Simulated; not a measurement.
# NaFeAs: the cost of one run

Method: DFT PBE, scalar-relativistic, plane waves, PAW.

### Step 1. The structure to begin with

Symmetry: P4/nmm, No. 129, tetragonal system. The conventional cell has a = 3.877 Å, b = 3.877 Å, c = 7.322 Å, α = 90.00°, β = 90.00°, γ = 90.00°. Around Na (site symmetry 4mm) lie 5 As at 2.94 to 3.14 Å and 4 Fe at 3.26 Å. Fe (site symmetry -4m2) has 4 As at 2.49 Å and 4 Fe at 2.74 Å as nearest neighbours. Around As (site symmetry 4mm) lie 4 Fe at 2.49 Å and 5 Na at 2.94 to 3.14 Å.

As a file:

```
Na Fe As
1.0
     3.87677    0.00000    0.00000
     0.00000    3.87677    0.00000
     0.00000    0.00000    7.32217
Na Fe As
2 2 2
Direct
  0.00000 0.50000 0.35718
  0.50000 0.00000 0.64282
  0.00000 0.00000 0.00000
  0.50000 0.50000 0.00000
  0.50000 0.00000 0.21372
  0.00000 0.50000 0.78628
```

### Step 2. Relax cell and atoms

Contents of input.yaml:

```yaml
crystal:
  lattice:
    - [3.87676772, 0.0, 0.0]
    - [0.0, 3.87676772, 0.0]
    - [0.0, 0.0, 7.32216623]
  atoms:
    - { symbol: Na, position: [0.0, 0.5, 0.3571843] }
    - { symbol: Na, position: [0.5, 0.0, 0.6428157] }
    - { symbol: Fe, position: [0.0, 0.0, 0.0], spin: 2.53 }
    - { symbol: Fe, position: [0.5, 0.5, 0.0], spin: 2.53 }
    - { symbol: As, position: [0.5, 0.0, 0.21371917] }
    - { symbol: As, position: [0.0, 0.5, 0.78628083] }
basis:
  ecutwfc: 420
kpoints:
  mp_grid: { grid: [10, 10, 6] }
hamiltonian:
  xc: pbe
scf:
  occupations: { method: gaussian, width: 0.1 }
output:
  forces: true
  stress: true
  eigenvalues: true
  populations: true
  write_density: true
  write_potential: true
  elf: true
  volumetric_format: npy
magnetization:
  spin_polarized: true
relax:
  adjacent_minimum: "off"
  f_tol: 0.005
  max_steps: 80
  cell: { stress_tol: 0.05 }
```

On the command line:

```bash
$ dft run input.yaml --threads 2 --pin off --max-ram 5120MiB --backend cpu --events-out ev --progress --plain --runs-dir out
```

What time and memory should one allow on 2 threads of Intel Xeon at 2.50GHz (Skylake/Cascade Lake), shared host?

About 32 min, with a peak of 0.93 GiB.
